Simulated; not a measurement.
The calculation used DFT PBE, scalar-relativistic, plane waves, PAW. All cells share a 420 eV cutoff and Γ-centred k meshes spaced about 0.3 Å⁻¹ or finer (0.25 for metals, 2π included). Collinear spin in cells that started with moments and kept them past the coarse steps, no spin elsewhere.

These are static total energies at zero pressure. All come from trial cells, and lower structures may exist.

**Question.** Which of these relaxed structures of HfTe5Mo is the lowest in energy?
A.

```xyz
7
Lattice="4.6220 0.0000 0.0000 0.0000 4.6220 0.0000 0.0000 0.0000 8.3301" Properties=species:S:1:pos:R:3 pbc="T T T"
Hf    2.3110    2.3110    0.0000
Te    0.0000    0.0000    0.0000
Te    0.0000    2.3110    2.4940
Te    2.3110    0.0000    2.4940
Te    0.0000    2.3110    5.8361
Te    2.3110    0.0000    5.8361
Mo    0.0000    0.0000    4.1651
```

B.

```xyz
14
Lattice="6.0793 0.0000 0.0000 0.0000 3.7206 0.0000 -1.4491 0.0000 18.6088" Properties=species:S:1:pos:R:3 pbc="T T T"
Hf    0.7971    0.9302   11.0104
Hf    3.8331    2.7905    7.5984
Te    4.1008    0.9302   16.5496
Te    3.5336    0.9302    1.4516
Te    0.5294    2.7905    2.0592
Te    1.0966    2.7905   17.1572
Te    2.2582    2.7905   12.7660
Te   -0.6713    2.7905   12.7524
Te    0.7951    2.7905    8.7470
Te    2.3720    0.9302    5.8428
Te    5.3015    0.9302    5.8563
Te    3.8351    0.9302    9.8618
Mo    1.0776    0.9302    0.1264
Mo    3.5526    2.7905   18.4823
```

C.

```xyz
7
Lattice="3.6291 0.0000 0.0000 -1.8146 3.1429 0.0000 0.0000 0.0000 17.9701" Properties=species:S:1:pos:R:3 pbc="T T T"
Hf    0.0000    0.0000   17.7892
Te    0.0000    2.0953    1.7857
Te    1.8146    1.0476   15.8525
Te    0.0000    0.0000    5.6359
Te    0.0000    0.0000    9.1987
Te    0.0000    2.0953   12.7665
Mo    0.0000    2.0953    7.4142
```

**Answer.** B. It has space group P2_1/m (No. 11); the next, C, with space group P3m1 (No. 156), lies 127 meV/atom higher. Largest moments: B no spin, C no spin, A 0.6 μB. Counting Te atoms around Hf and Mo (those within 1.25 times the shortest such distance or 1.15 times the sum of covalent radii; a plus sign parts nearer from farther groups), the lowest has Hf 6+2, Mo 6 and the next has Hf 6, Mo 6. The lowest holds Te–Te pairs (shortest 2.93 Å); in the next the shortest Te–Te distance is 3.56 Å.

Weakly bound directions are ill-defined at this level, which has no dispersion term (P2_1/m, P3m1), and this can change margins and order among such cells. Spin–orbit coupling, which can matter for Hf and Te, is left out. Another magnetic order may lie lower. Cells relaxed within their symmetry can be saddle points. Some types were kept out of the candidates beforehand, so the set may lack a known form.

Cost: 6 of the runs behind this (PBE cell relaxation; inputs of 7 to 14 atoms) took 59 s to 11 min of wall time each (median 2.3 min), on 1 to 4 threads of Intel Xeon Platinum 8259CL (Skylake/Cascade Lake). Launch command of the longest: `dft run input.yaml --threads 1 --pin off --max-ram 2560MiB --backend cpu --events-out ev --progress --plain --runs-dir out`. The hosts were shared, and the program was a development build.
